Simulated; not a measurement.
All numbers below come from an electronic-structure code, DFT PBE, scalar-relativistic, plane waves, PAW. All cells share a 420 eV cutoff and Γ-centred k meshes spaced about 0.3 Å⁻¹ or finer (0.25 for metals, 2π included). No spin polarisation.

These are static total energies at zero pressure.

Compare these two cells of Si2N, each relaxed at this level.

A.

```xyz
6
Lattice="2.8714 0.0000 0.0000 -1.4357 2.4867 0.0000 0.0000 0.0000 11.7847" Properties=species:S:1:pos:R:3 pbc="T T T"
Si    0.0000    1.6578    3.4301
Si    0.0000    1.6578    1.0204
Si    1.4357    0.8289    8.3545
Si    1.4357    0.8289   10.7643
N     1.4357    0.8289    3.9997
N     0.0000    1.6578    7.7850
```

B.

```xyz
12
Lattice="7.2991 0.0000 0.0000 0.0000 2.8047 0.0000 0.0000 0.0000 8.1820" Properties=species:S:1:pos:R:3 pbc="T T T"
Si    0.9068    2.1035    7.7507
Si    4.5563    2.1035    4.5223
Si    6.3923    0.7012    0.4313
Si    2.7428    0.7012    3.6597
Si    0.6877    0.7012    4.9220
Si    6.6114    2.1035    3.2600
Si    2.9619    2.1035    0.8310
Si    4.3372    0.7012    7.3510
N     0.7708    2.1035    6.0205
N     4.4204    2.1035    6.2525
N     6.5283    0.7012    2.1615
N     2.8787    0.7012    1.9295
```

**Question.** Which would you expect to be lower, and how large is the difference?

**Answer.** B is lower, by 40 meV/atom. A has space group P-3m1 (No. 164), 14.0 Å³/atom and no gap on its mesh; B has space group Pnma (No. 62), 14.0 Å³/atom and no gap. Counting N atoms around Si (those within 1.25 times the shortest such distance or 1.15 times the sum of covalent radii; the shortest distance is added where it is long for a bond; a slash parts the counts of unlike sites), A has Si 3/3 from 3.4 Å and B has Si 1/2. A holds Si–Si pairs (shortest 2.41 Å); B holds Si–Si nets (shortest 2.41 Å). In A, Si on its first site has 3 N at 1.75 Å and 1 Si at 2.41 Å; Si on its second site is surrounded by 1 Si at 2.41 Å, 3 Si at 2.63 Å and 6 Si at 2.87 Å; N has 3 Si at 1.75 Å. In B, around Si on its first site lie 1 N at 1.74 Å and 3 Si at 2.41–2.45 Å; around Si on its second site lie 2 N at 1.78 Å and 1 Si at 2.41 Å; N has 3 Si at 1.74–1.78 Å. Both come from trial cells of a structure search.

No dispersion correction is applied, so the spacing and binding between layers, chains or molecules are poorly described (P-3m1), and this can change margins and order among such cells. Trial moments fell under 0.15 μB along the way in P-3m1 and Pnma; another start might hold them. With atoms moved at random, A went lower on a coarse mesh, which no converged run confirmed. With atoms moved at random, B came back.

Wall time of the runs, where recorded: PBE single point (4 runs, 6 to 12 atoms), 2.5 to 15 s each on one thread; PBE cell relaxation (2 runs, 6 to 12 atoms), 43 to 75 s each on one thread; PBE phonon run, 3.7 min on 3 threads. They ran on AMD EPYC 9R45 (Zen 5). Launch command of the longest: `dft run input.yaml --threads 3 --pin off --max-ram 7680MiB --backend cpu --events-out ev --progress --plain --runs-dir out`. This isn't a like-for-like benchmark. The hosts were shared, and the program was a development build.
